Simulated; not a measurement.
System: CeGa₂Pd₂ (parent space group No. 129, strained and rattled), 10 atoms in the cell.

All numbers below come from PBE, all-electron LAPW, point nucleus in a development build.

k-mesh 3×3×1 Γ-centred; Fermi–Dirac smearing of 0.15 eV; no spin polarisation; no spin–orbit coupling.

```yaml
crystal:
  lattice:
    - [4.42521, 0.00159, -0.06173]
    - [0.00159, 4.32713, -0.01124]
    - [-0.14109, -0.02570, 9.97749]
  atoms:
    - { symbol: Ce, position: [0.84201, 0.81402, 0.30983] }
    - { symbol: Ce, position: [0.34792, 0.31778, 0.81440] }
    - { symbol: Ga, position: [0.85311, 0.33824, 0.55485] }
    - { symbol: Ga, position: [0.34972, 0.80959, 0.56514] }
    - { symbol: Ga, position: [0.84395, 0.82403, 0.93865] }
    - { symbol: Ga, position: [0.34139, 0.32545, 0.18460] }
    - { symbol: Pd, position: [0.85537, 0.31555, 0.06302] }
    - { symbol: Pd, position: [0.33591, 0.81244, 0.07224] }
    - { symbol: Pd, position: [0.83853, 0.80628, 0.68511] }
    - { symbol: Pd, position: [0.35796, 0.31083, 0.43203] }
```
Lattice in Å, positions in fractions of it.

Forces on the other atoms:

| atom | Fx (eV/Å) | Fy (eV/Å) | Fz (eV/Å) |
| --- | --- | --- | --- |
| Ce1 | 0.052 | 0.190 | 0.377 |
| Ce2 | -0.028 | -0.026 | -0.346 |
| Ga4 | -0.589 | 0.221 | -0.143 |
| Ga5 | -0.277 | -0.315 | -0.368 |
| Ga6 | 0.578 | -0.521 | 0.606 |
| Pd7 | -0.571 | 0.265 | -0.096 |
| Pd8 | 0.317 | 0.444 | -0.671 |
| Pd10 | -0.364 | -0.143 | 0.066 |

**Question.** What forces (eV/Å) act on Pd9 and Ga3, and what is the pressure?

**Answer.** Pd9: (0.520, 0.904, 0.667); Ga3: (0.363, -1.019, -0.092). The pressure is 2.98 GPa.

The k-mesh is coarse, so these values belong to this mesh and can lie far from the converged ones. The open f shell is treated without spin here, so this is a model state and not the ground state.
